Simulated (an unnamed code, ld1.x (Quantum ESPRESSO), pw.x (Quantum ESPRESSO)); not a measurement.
**Equation-of-state test of one TM potential (Ir (Z = 77))**

| Quantity | Value |
| --- | --- |
| Element | Ir (Z = 77) |
| Generator | ld1.x (Quantum ESPRESSO) 7.5 |
| Type | norm-conserving Troullier–Martins (Kleinman–Bylander form) |
| Functional | PBE |
| Relativity | scalar-relativistic |
| Frozen core | [Xe] 4f14 |
| Valence charge | 9 |
| Reference configuration | 5d7 6s2 6p0 |
| Partial waves | 6p (bound, empty): rc 3.35 bohr; 5d (bound): rc 1.92 bohr; 6s (bound): rc 2.05 bohr |
| Local potential | the s channel |
| Core correction | Bessel-smoothed model core, default radius (core density twice the valence density) |

Atomic tests: cutoffs needed: 40 Ry and 55 Ry (the cutoffs (Ry, on a coarse ladder) from which the occupation-weighted sum of valence levels, in a spherical-Bessel basis at the reference potential, stays within 10 and 1 mRy of its value at 400 Ry); ghost test: no extra level below or beside the all-electron valence levels (p, d, s, f tested) (spherical-Bessel basis up to 400 Ry, 20 bohr box); largest excitation error: -164 meV (all-electron minus pseudo) for 5d6 6s0 6p0, out of 7 test configurations.

Crystal test: bcc Ir in pw.x 7.5, no spin, 15³ k-points, Fermi–Dirac smearing 0.01 Ry, cutoffs 70/280 Ry. The reference is all-electron LAPW (unnamed code) with the same functional, mesh and smearing; V0 and B0 come from Birch–Murnaghan fits to the pressures at five volumes. Errors are pseudo minus all-electron; Δ is the rms difference of the E(V) curves that follow from these fits, minima aligned, over ±6 % about the mean V0. Mesh and smearing are coarse, so the numbers serve the comparison and aren't converged zero-temperature values; the lattice is a test structure that the element need not adopt.

```
V (Å³/atom)  P all-electron (GPa)  P pseudo (GPa)
     14.401                 15.87           27.99
     14.780                  6.56           17.34
     15.159                 -1.43            8.16
     15.538                 -8.29            0.27
     15.917                -14.17           -6.52
```

All-electron: a0 = 3.113 Å (V0 = 15.09 Å³/atom), B0 = 303.1 GPa.

Pseudopotential: mean pressure error (GPa): +9.74; a0 (Å): 3.145; a0 error (%): +1.02; B0 error (%): -1.5; Δ (meV/atom): 30.9. The largest radius (3.35 bohr) exceeds half the bond length (2.55 bohr), so the spheres overlap, which is one possible source of error among others. This is a poor potential for the solid.

**Question.** At the middle volume, how do free energy and pressure move when the wave cutoff is lowered (ecutrho kept at four times it)?

**Answer.**

| cutoff (Ry) | shift of F (meV/atom) | shift of P (GPa) |
| --- | --- | --- |
| 32 | +594.4 | -38.92 |
| 42 | +25.5 | -2.20 |
| 56 | +7.6 | -0.05 |

The run at the middle volume (120 k-points, 6 iterations) took about 12 s on one core of a shared host (Neoverse-V2, 96 threads, 742 GiB, load 91).
